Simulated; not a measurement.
# Relaxing BW

Level of theory: DFT PBE, scalar-relativistic, plane waves, PAW. Cutoff 420 eV, Γ-centred k mesh, Gaussian smearing, no spin polarisation in the final step.

BW was placed on the tungsten carbide structure type (P-6m2, No. 187), with B in place of W, W in place of C, at a guessed volume.

```
CELL_PARAMETERS angstrom
2.85915 0.00000 0.00000
-1.42958 2.47610 0.00000
0.00000 0.00000 2.78867
ATOMIC_POSITIONS crystal
B 0.00000 0.00000 0.00000
W 0.66667 0.33333 0.50000
```

Steps on the 9×9×6 mesh (2 atoms). 5 of 6 steps are shown, and the free energy counts from the last. Trial steps that were taken back and renewals of the plane-wave basis can be among the rows.

| step | ΔF (meV/atom) | V (Å³/atom) | P (GPa) |
| --- | --- | --- | --- |
| 1 | 313.8 | 9.87 | 63.34 |
| 2 | 32.0 | 11.06 | 14.32 |
| 3 | 5.1 | 11.37 | 3.81 |
| 4 | 2.8 | 11.55 | -0.54 |
| 6 | 0.0 | 11.53 | 0.13 |

A final relaxation ran on a 21×21×18 mesh. The relaxed crystal, P-6m2 (No. 187):

Space group P-6m2 (No. 187). a = 2.970 Å, b = 2.970 Å, c = 3.018 Å, α = 90.00°, β = 90.00°, γ = 120.00°
| atom | site | symmetry | x | y | z |
| --- | --- | --- | --- | --- | --- |
| B | 1a | -6m2 | 0.0000 | 0.0000 | 0.0000 |
| W | 1f | -6m2 | 0.6667 | 0.3333 | 0.5000 |

| Property | Result |
| --- | --- |
| Volume per atom | 11.53 Å³ |
| Density | 14.02 g/cm³ |
| Energy over the elements | 0.08 eV/atom |
| Gap on the 21×21×18 mesh | 0 eV (a metal) |

Energies over the elements count from the elements' standard structures at the same level, with no empirical corrections.

The final run used a 21×21×18 mesh on its 2-atom cell and 0.10 eV smearing. The k mesh leaves about 4 meV/atom of noise in metals. Spin–orbit coupling is left out.

Symmetry constrained the relaxation, so the result can be a saddle point.

Timing: 5 timed runs behind this took 0.82 to 94 s of wall time each (median 3.5 s), on 1 to 8 threads (processor not recorded). Among them: PBE single point, 1.6 s on one thread; PBE cell relaxation (2 runs), 12 to 94 s each on one thread. Launch command of the longest: `dft run input.yaml --threads 1 --pin off --max-ram 2560MiB --backend cpu --events-out ev --progress --plain --runs-dir out`. The times give a sense of scale, and aren't a controlled comparison. The program was a development build.
